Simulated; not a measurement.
This log comes from an electronic-structure code, run on Y2Lu4O9 on the sites of the B-type structure (relaxed group C2/m). Cell and atoms come from a relaxation with r2SCAN.

The cell given to it:
```xyz
15
Lattice="6.9454 -1.7070 -0.0237 6.9454 1.7070 -0.0237 -1.5414 0.0000 8.3294" Properties=species:S:1:pos:R:3 pbc="T T T"
Y     8.0739    0.0000    4.0189
Y     4.2756    0.0000    4.2631
Lu   -0.8192    0.0000    6.8042
Lu    9.3954    0.0000    1.0947
Lu    2.9540    0.0000    7.1874
Lu   13.1686    0.0000    1.4779
O     1.3314    0.0000    2.2995
O    11.4170    0.0000    0.2309
O    10.3973    0.0000    3.0836
O     5.9989    0.0000    2.8027
O     6.3505    0.0000    5.4794
O     6.9454    0.0000   -0.0237
O     0.9325    0.0000    8.0512
O     1.9521    0.0000    5.1985
O    11.0181    0.0000    5.9826
```

What the program printed (shortened):
```
scf.n_extra_bands = 7 over 88 filled bands (N_el = 176.0): the run solves 95 bands
Crystal: 15 atoms, lattice volume = 197.378 Å³
Basis set: ecut = 420 eV, 3861 PW (Γ), FFT grids on a1−a2, a2, a3
Bands: 95, of which v1, the nominal top of the filled ones, is band 88 counted from 1 (87 counted from 0)
Symmetry: 4 space group operations
Space group: C2/m (ITA 12)
k-points: 14 of 32
Exchange kernel: α = 0.2500, screened, ω = 0.2079 Å⁻¹, Wigner–Seitz truncation, v(0) = 1032.5876 eV·Å³, q-mesh 4×4×2
hybrid outer 1: dexx = +1.047e-1 eV, tail = 1.97e-3 eV
hybrid outer 2: dexx = +1.015e-5 eV, tail = 4.99e-7 eV, Δε = 7.31e-3 eV, ΔF = 7.10e-3 eV/Å
hybrid outer 3: dexx = +7.829e-9 eV, tail = 4.75e-9 eV, Δε = 1.15e-4 eV, ΔF = 2.85e-4 eV/Å
NSCF: frozen V_eff on 10 k-points
hybrid SCF converged: 3 outer / 16 inner (+3 warm-up)
Free energy (F): -71767.661212 eV
Fermi energy:    10.638186 eV
--- Forces (eV/Å), atoms counted from 1 ---
  atom   1  Y       0.05735      0.00000      0.06759
  atom   2  Y     -0.05735      0.00000    -0.06759
  atom   3  Lu    -0.00661      0.00000    -0.00783
  atom   4  Lu    -0.00384      0.00000      0.01920
  atom   5  Lu      0.00384      0.00000    -0.01920
  atom   6  Lu      0.00661      0.00000      0.00783
  atom   7  O     -0.02322      0.00000      0.09105
  atom   8  O       0.00266      0.00000    -0.01032
  atom   9  O       0.05372      0.00000      0.14775
  atom  10  O     -0.00817      0.00000      0.11137
  atom  11  O       0.00817      0.00000    -0.11137
  atom  12  O       0.00000      0.00000      0.00000
  atom  13  O     -0.00266      0.00000      0.01032
  atom  14  O     -0.05372      0.00000    -0.14775
  atom  15  O       0.02322      0.00000    -0.09105
--- Stress (GPa, compression-positive) ---
        0.494975       0.000000      -0.006025
        0.000000       0.735852       0.000000
       -0.006025       0.000000       0.728229
  P = ⅓ Tr σ = 0.6530 GPa (6.530 kbar)
--- Band table (eV; the first three rows and the last of 14) ---
  k-point 0: bands = […, 10.0948, 10.1549, 10.3198, 10.3768, 10.5513, 10.6382, 16.3080, 17.0190, 17.2776, 17.5317, …]
  k-point 1: bands = […, 9.9241, 9.9450, 9.9774, 10.2583, 10.4779, 10.5675, 16.9355, 17.0237, 17.1436, 17.8167, …]
  k-point 2: bands = […, 9.7536, 9.8500, 10.1625, 10.1913, 10.2445, 10.4093, 16.8580, 17.2872, 17.8984, 18.1120, …]
  k-point 13: bands = […, 9.7574, 9.8820, 10.2121, 10.2814, 10.3725, 10.5048, 16.4698, 17.0574, 17.6155, 18.0554, …]
```

Levels at the listed points, from bands.tsv (eV from the Fermi energy, bands near the gap, counted from 0):
```tsv
# k_distance	band_83	band_84	band_85	band_86	band_87	band_88	band_89	band_90	band_91
# fermi_ev = 10.638186
# [0, 0, 0] at k_distance = 0.000000
# [-0.2656375647, 0.2656375647, 0] at k_distance = 0.977780
# [-0.7343624353, -0.2656375647, 0] at k_distance = 1.452253
# [-0.5, -0.5, 0] at k_distance = 2.314913
# [-0.5, -0.5, 0.5] at k_distance = 2.692321
# [-0.7391146311, -0.2608853689, 0.5] at k_distance = 3.572473
# [-0.2608853689, 0.2608853689, 0.5] at k_distance = 4.039692
# [0, 0, 0.5] at k_distance = 4.999980
# [-0.5, 0, 0.5] at k_distance = 5.948544
# [-0.45, -0.45, 0] at k_distance = 6.972700
# levels_relative_to = fermi_ev
0.000	-0.483	-0.318	-0.261	-0.087	0.000	5.670	6.381	6.639	6.894
0.978	-0.741	-0.638	-0.496	-0.421	-0.232	6.583	6.878	7.427	7.628
1.452	-0.741	-0.638	-0.496	-0.421	-0.232	6.583	6.878	7.427	7.628
2.315	-0.635	-0.618	-0.492	-0.301	-0.236	5.520	6.690	6.695	7.454
2.692	-0.756	-0.426	-0.357	-0.266	-0.133	5.832	6.419	6.977	7.417
3.572	-0.803	-0.662	-0.619	-0.408	-0.349	6.623	6.975	7.411	7.554
4.040	-0.803	-0.662	-0.619	-0.408	-0.349	6.623	6.975	7.411	7.554
5.000	-0.693	-0.661	-0.380	-0.160	-0.071	6.297	6.386	6.505	7.178
5.949	-0.893	-0.806	-0.659	-0.363	-0.308	6.612	7.030	7.360	7.658
6.973	-0.623	-0.607	-0.483	-0.313	-0.221	5.526	6.649	6.724	7.444
```
In order the rows are Γ, C, C₂, Y₂, M₂, D, D₂, A, L₂, Y₂–Γ (0.10).

Q: Which of these blocks stood in the input: relax, gw, phonons, dielectric, magnetization (spin_orbit)?

A: None of them. A single point prints forces and stress when the output block asks for them.

Q: Which k mesh was typed?

A: 4×4×2, Γ-centred.

Q: How were the bands filled?

A: Fixed occupations.

Q: Which functional?

A: HSE06. The exchange loop shows exact exchange. Close relatives of this functional can't be ruled out from these lines alone.

It took 2.9 min on 1 × NVIDIA H100 80GB HBM3 with 2 threads of AMD EPYC 7R13 Processor (Zen 3), on a shared host; peak host memory 3.6 GiB.

These are computed values for a spin-unpolarised cell that may be hypothetical; none is a measurement.

The runs are scalar-relativistic, without spin-orbit coupling.

The program warns that its thresholds are loose for a hybrid's stress.

The meshes of the hybrids are coarse, so their gaps aren't converged to the digits shown.
